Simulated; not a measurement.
An input (plane waves, PAW) for GdCd₃ (AuCu3-type structure) that has something wrong with it:

```yaml
crystal:
  lattice:
    - [4.637692860492, 2.500010552559e-11, 4.637692860442]
    - [2.500010552559e-11, 4.637692860492, 4.637692860442]
    - [4.999978894797e-11, 4.999978894797e-11, 9.275385720933]
  atoms:
    - { symbol: Gd, position: [0.0, 0.0, 0.0], spin: 7.0 }
    - { symbol: Cd, position: [0.0, 0.5, 0.0] }
    - { symbol: Cd, position: [0.5, 0.5, 0.5] }
    - { symbol: Cd, position: [0.5, 0.0, 0.0] }
    - { symbol: Gd, position: [0.0, 0.0, 0.5], spin: -7.0 }
    - { symbol: Cd, position: [0.0, 0.5, 0.5] }
    - { symbol: Cd, position: [0.5, 0.5, 0.0] }
    - { symbol: Cd, position: [0.5, 0.0, 0.5] }
basis:
  ecutwfc: "30 meV"
  ecutrho_ratio: 4
kpoints:
  mp_grid: { grid: [8, 8, 4] }
hamiltonian:
  xc: pbe
scf:
  occupations: { method: gaussian, width: 0.05 }
  max_iter: 50
output:
  forces: true
  stress: true
magnetization:
  spin_polarized: true
```

Launched as:
```sh
dft run input.yaml --threads 2 --pin off --max-ram 2662MiB --backend cpu --events-out ev --progress --plain --runs-dir out
```

Problem. What is wrong with it?

Solution. A cutoff in the wrong unit. Against the sound input: basis.ecutwfc: 420 → "30 meV" (the cap on iterations is only a precaution).

What the program printed:

```
Error: inconsistent input (basis.ecutwfc, kpoints): the smallest per-k basis holds n_pw = 0 plane waves (k-point 1, counted from 0 among those solved) but the deck needs at least 79 band(s) per channel, and no run solves more bands than the smallest per-k basis has plane waves; raise basis.ecutwfc until the smallest per-k basis, which caps the automatic band count, holds at least 79 plane waves
```

The input was refused before any iteration. Cost: 0.05 s on 2 threads of Arm Neoverse V2, with other jobs on the host, peak memory 0.078 GiB. The run before the change (PBE, 420 eV, 8×8×4 mesh) gave:

```tsv
run	P (GPa)	gap on the mesh (eV)	cell moment (μB)	largest force component (eV/Å)
sound	0.0	metal	0.00	0.000
```

The two runs also differ in their start: the sound one had the moments 8.01, 0.00, 0.00, 0.00, -8.01, 0.00, 0.00, 0.00 μB typed, and went on from the state of an earlier run.

This is a trial structure made by placing the elements on a prototype's sites, so it needn't be the stable form.

Of that run: Without a U the 4f levels of Gd lie too near the Fermi level, so their share of the states there, and what hangs on it, is overstated. The run wasn't fully tested for a lower electronic state.
